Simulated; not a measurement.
All numbers below come from an electronic-structure code, DFT PBE, scalar-relativistic, plane waves, PAW. Each cell gets a short relaxation within its symmetry: 420 eV, a coarse mesh through Γ, smearing of 0.2 eV, at most 16 steps to 0.08 eV/Å and 0.8 GPa. No spin polarisation. Energies are free energies per atom, good to about 0.1 eV/atom between metallic cells, end volumes are rough, and groups of ends are read at 0.1 Å.

Two trial cells of Si6C, not yet relaxed:

Cell 1.

Space group P-31m (No. 162). a = 5.293 Å, b = 5.293 Å, c = 4.891 Å, α = 90.00°, β = 90.00°, γ = 120.00°
| atom | site | symmetry | x | y | z |
| --- | --- | --- | --- | --- | --- |
| Si | 6k | ..m | 0.3330 | 0.0000 | 0.2500 |
| C | 1a | -3.m | 0.0000 | 0.0000 | 0.0000 |

Cell 2.

Space group R-3m:H (No. 166). a = 3.540 Å, b = 3.540 Å, c = 60.600 Å, α = 90.00°, β = 90.00°, γ = 120.00°
| atom | site | symmetry | x | y | z |
| --- | --- | --- | --- | --- | --- |
| Si | 6c | 3m | 0.0000 | 0.0000 | 0.7321 |
| Si | 6c | 3m | 0.3333 | 0.6667 | 0.7917 |
| Si | 6c | 3m | 0.3333 | 0.6667 | 0.8274 |
| Si | 6c | 3m | 0.6667 | 0.3333 | 0.7440 |
| Si | 6c | 3m | 0.6667 | 0.3333 | 0.7798 |
| Si | 6c | 3m | 0.3333 | 0.6667 | 0.6845 |
| C | 6c | 3m | 0.0000 | 0.0000 | 0.6964 |

Question: Which is lower as given, and which after relaxing?

Answer: As given, cell 2 is lower by 0.32 eV/atom. Relaxed, cell 2 is lower by 0.37 eV/atom, so the order holds. Cell 1 goes from P-31m at 17.0 Å³/atom to P-31m at 13.0 Å³/atom and gains 0.23 eV/atom. Cell 2 goes from R-3m at 15.7 Å³/atom to R-3m at 17.6 Å³/atom and gains 0.29 eV/atom. The closest pair in cell 1 goes from Si–C at 2.15 Å to Si–C at 2.05 Å. The closest pair in cell 2 goes from Si–C and Si–Si at 2.16 Å to Si–C at 1.92 Å. At the end: counting Si atoms around C (those within 1.25 times the shortest such distance or 1.15 times the sum of covalent radii, 1.27 where that leaves under three; a plus sign parts nearer from farther groups), cell 1 has C 6 and cell 2 has C 1+3. Cell 2 holds Si–Si nets (shortest 2.29 Å); in cell 1 the shortest Si–Si distance is 2.58 Å, near bonding range too.

Time and hardware: of two of the runs behind this (PBE cell relaxation; inputs of 7 to 14 atoms), the shorter took 7.6 s of wall time and the longer 59 s, on one thread of Intel Xeon 6975P-C (Granite Rapids). Launch command: `dft run input.yaml --threads 1 --pin off --max-ram 2560MiB --backend cpu --events-out ev --progress --plain --runs-dir out`. The hosts were shared, so the times are rough. The program was a development build.
